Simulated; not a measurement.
The elements of this relaxed trial crystal are hidden behind letters.

```
lattice vectors (Å)
   3.0134    0.0000    0.0000
  -1.5067    2.6097    0.0000
   0.0000    0.0000   11.1647
fractional positions
X 0.3333 0.6667 0.1102
X 0.6667 0.3333 0.8898
X 0.0000 0.0000 0.5000
X 0.3333 0.6667 0.6891
X 0.6667 0.3333 0.3109
Z 0.0000 0.0000 0.0000
```

Computed with an electronic-structure code, DFT PBE, scalar-relativistic, plane waves, PAW. Cutoff 420 eV, Γ-centred 12×12×4 mesh (6-atom cell), Gaussian smearing of 0.10 eV, no spin polarisation.

- Space group: P-3m1 (No. 164)
- Conventional cell: a = 3.013 Å, c = 11.165 Å
- Volume per atom: 14.63 Å³
- Density: 17.61 g/cm³
- Formation energy: +0.25 eV/atom
- Gap on the 12×12×4 mesh of the 6-atom cell: 0 eV (a metal)

Energies are uncorrected and count from the elements' standard states at the same level.

Task: X is a d-block element of period 6 and Z is a p-block element of period 2. Which elements are they?

Result: X = W, Z = C, so the formula is W5C. Density times volume gives a mean mass of 17.61 × 14.63/1.6605 = 155.2 u per atom, and this set has 155.2 u. W on a site of symmetry 3m has 3 C at 2.13 Å, 3 W at 2.84 Å and 9 W at 3.01 Å; W on a site of symmetry -3m is surrounded by 6 W at 2.74 Å and 6 W at 3.01 Å; around C lie 6 W at 2.13 Å; 1 more site not described. Other sets within the hints have nearly the same mass, so mass alone doesn't settle it; this one was computed.

Spin–orbit coupling, which can matter for W, is left out. A structure relaxed within its symmetry needn't be a true minimum. Another cell of the same search, in I4/mmm, lies 85 meV/atom lower, so this cell isn't the stable form at this level.

Cost: 3 of the runs behind this (PBE cell relaxation; inputs of 6 atoms) needed 31 s to 4.3 min of wall time each, on one thread of Arm Neoverse V2. Launch command: `dft run input.yaml --threads 1 --pin off --max-ram 2560MiB --backend cpu --events-out ev --progress --plain --runs-dir out`. The hosts were shared, and the program was a development build.
